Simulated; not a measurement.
## Is this TiH stable against decomposition?

Level of theory: DFT PBE, scalar-relativistic, plane waves, PAW. All cells share a 420 eV cutoff and Γ-centred k meshes spaced about 0.3 Å⁻¹ or finer (0.25 for metals, 2π included). No spin polarisation.

Energies over the elements count from the elements' standard structures at the same level (H₂ as a molecule), with no fitted energy shifts.

Temperature and zero-point effects are left out. The k mesh leaves some 4 meV/atom of noise in the energy of each metallic cell. With hydrogen, zero-point motion can shift formation energies by some tens of meV/atom.

The competitors are the elements and 5 reference phases of this chemical system (from databases or known types: Ti2H3, Ti4H5, Ti4H7, TiH, TiH2), relaxed at the same level; other known phases may be missing.

The candidate was reached from: a cell proposed by chemical analogy.

```xyz
4
Lattice="2.9494 0.0000 0.0000 0.0000 2.9494 0.0000 0.0000 0.0000 4.5967" Properties=species:S:1:pos:R:3 pbc="T T T"
Ti    1.4747    0.0000    2.2983
Ti    0.0000    1.4747    0.0000
H     0.0000    0.0000    1.1492
H     0.0000    0.0000    3.4475
```

Question: Is it stable, and against what?

Answer: Too close to call. Its formation energy is -0.372 eV/atom. The lowest competing mixture at this composition is this:

| phase | space group | source | share of atoms | ΔE_f (eV/atom) |
| --- | --- | --- | --- | --- |
| Ti | - | element | 0.2500 | -0.0055 |
| TiH2 | I4/mmm (No. 139) | Materials Project | 0.7500 | -0.494 |

The lowest database cell of Ti (-0.0055) lies slightly below the reference, hence the non-zero entry.

The mixture lies at -0.372 eV/atom, and the candidate lies level with it within the noise. The same end was reached from a Materials Project cell. It has the cooperite type.
